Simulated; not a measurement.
The calculation used DFT PBE, scalar-relativistic, plane waves, PAW. All cells share a 420 eV cutoff and Γ-centred k meshes spaced at most about 0.3 Å⁻¹ (about 0.25 or finer for metals, 2π included). No spin polarisation in the final relaxations.

Temperature and zero-point effects are left out. All come from trial cells, and lower structures may exist.

Task: Which of these relaxed structures of Zn₂CdSe₃ is the lowest in energy?
A.

Space group Cmmm (No. 65). a = 6.942 Å, b = 11.587 Å, c = 3.717 Å, α = 90.00°, β = 90.00°, γ = 90.00°
```tsv
atom	site	symmetry	x	y	z
Zn	4f	..2/m	0.2500	0.7500	0.5000
Cd	2a	mmm	0.0000	0.0000	0.0000
Se	4i	m2m	0.5000	0.7155	0.0000
Se	2c	mmm	0.5000	0.0000	0.5000
```

B.

Space group P6/mmm (No. 191). a = 7.676 Å, b = 7.676 Å, c = 2.961 Å, α = 90.00°, β = 90.00°, γ = 120.00°
```
atom  site  symmetry       x       y       z
  Zn    2c      -6m2  0.6667  0.3333  0.0000
  Cd    1a     6/mmm  0.0000  0.0000  0.0000
  Se    3g       mmm  0.5000  0.5000  0.5000
```

C.

Space group I4/mmm (No. 139). a = 5.442 Å, b = 5.442 Å, c = 10.429 Å, α = 90.00°, β = 90.00°, γ = 90.00°
| atom | site | symmetry | x | y | z |
| --- | --- | --- | --- | --- | --- |
| Zn | 4c | mmm. | 0.0000 | 0.5000 | 0.0000 |
| Cd | 2a | 4/mmm | 0.0000 | 0.0000 | 0.0000 |
| Se | 4e | 4mm | 0.5000 | 0.5000 | 0.2558 |
| Se | 2b | 4/mmm | 0.5000 | 0.5000 | 0.0000 |

D.

Space group Cmmm (No. 65). a = 5.689 Å, b = 11.809 Å, c = 4.167 Å, α = 90.00°, β = 90.00°, γ = 90.00°
| atom | site | symmetry | x | y | z |
| --- | --- | --- | --- | --- | --- |
| Zn | 4j | m2m | 0.0000 | 0.3587 | 0.5000 |
| Cd | 2a | mmm | 0.0000 | 0.0000 | 0.0000 |
| Se | 2b | mmm | 0.5000 | 0.0000 | 0.0000 |
| Se | 4j | m2m | 0.0000 | 0.1531 | 0.5000 |

Result: D. It has space group Cmmm (No. 65); the next, A, with space group Cmmm (No. 65), lies 0.33 eV/atom higher. Counting Se atoms around Cd and Zn (those within 1.25 times the shortest such distance or 1.15 times the sum of covalent radii, 1.27 where that leaves under three; a plus sign parts nearer from farther groups), the lowest has Zn 1+4, Cd 6 and the next has Zn 4, Cd 2.

A magnetic state wasn't ruled out in cells without spin, among them I4/mmm. Cells relaxed within their symmetry can be saddle points. Some types were kept out of the candidates beforehand, so the set may lack a known form.

Time and hardware: 3 of the runs behind this (PBE cell relaxation; inputs of 6 atoms) took 2.4 to 6.4 min of wall time each, on one thread of Arm Neoverse V1. Launch command: `dft run input.yaml --threads 1 --pin off --max-ram 2560MiB --backend cpu --events-out ev --progress --plain --runs-dir out`. The hosts were shared, so the times are rough. The program was a development build.
